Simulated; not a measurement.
Level of theory: DFT PBE, scalar-relativistic, plane waves, PAW. All cells share a 420 eV cutoff and Γ-centred k meshes spaced at most about 0.3 Å⁻¹ (2π included). No spin polarisation.

Each guess is relaxed in cell and atoms at zero pressure, on a coarse mesh first where it starts far from rest and then on a converged one. The steps can't lower the symmetry of the start, but it can rise. Energies are static (0 K, no zero-point motion).

Two unrelaxed guesses for Ga3B2As5:

Guess 1.

```
CELL_PARAMETERS angstrom
-1.88828 1.88828 13.35218
1.88828 -1.88828 13.35218
1.88828 1.88828 -13.35218
ATOMIC_POSITIONS crystal
Ga 0.00000 0.00000 0.00000
Ga 0.20000 0.20000 0.00000
Ga 0.80000 0.80000 0.00000
B 0.60000 0.60000 0.00000
B 0.40000 0.40000 0.00000
As 0.55000 0.05000 0.50000
As 0.15000 0.65000 0.50000
As 0.75000 0.25000 0.50000
As 0.35000 0.85000 0.50000
As 0.95000 0.45000 0.50000
```

Guess 2.

```
CELL_PARAMETERS angstrom
-1.88828 1.88828 13.35218
1.88828 -1.88828 13.35218
1.88828 1.88828 -13.35218
ATOMIC_POSITIONS crystal
Ga 0.90000 0.90000 0.00000
Ga 0.50000 0.50000 0.00000
Ga 0.10000 0.10000 0.00000
B 0.70000 0.70000 0.00000
B 0.30000 0.30000 0.00000
As 0.35000 0.85000 0.50000
As 0.95000 0.45000 0.50000
As 0.55000 0.05000 0.50000
As 0.15000 0.65000 0.50000
As 0.75000 0.25000 0.50000
```

Question: Where do they end, and which end is lower?

Answer: Guess 2 ends lower, by 14 meV/atom. Guess 1: I-4m2 at 19.0 Å³/atom → I-4m2 at 19.4 Å³/atom; Guess 2: I-4m2 at 19.0 Å³/atom → I-4m2 at 19.4 Å³/atom. Counting As atoms around B and Ga (those within 1.25 times the shortest such distance or 1.15 times the sum of covalent radii, 1.27 where that leaves under three), the end of guess 1 and the end of guess 2 both have Ga 4, B 4. End of guess 1. Conventional cell: a = 3.758 Å, c = 27.526 Å. Ga on a site of symmetry -4m2 has 4 As at 2.43 Å; B is surrounded by 4 As at 2.20 Å; As on a site of symmetry 2mm is surrounded by 2 B at 2.20 Å and 2 Ga at 2.43 Å; 3 more sites not described. End of guess 2. Conventional cell: a = 3.760 Å, c = 27.455 Å. Around Ga on a site of symmetry 2mm lie 4 As at 2.42–2.43 Å; B is surrounded by 4 As at 2.20 Å; around As on a site of symmetry 2mm lie 2 B at 2.20 Å and 2 Ga at 2.43 Å; 3 more sites not described.

Cells without such a test can be saddle points. Shaken at random and relaxed again, the end of guess 1 came back.
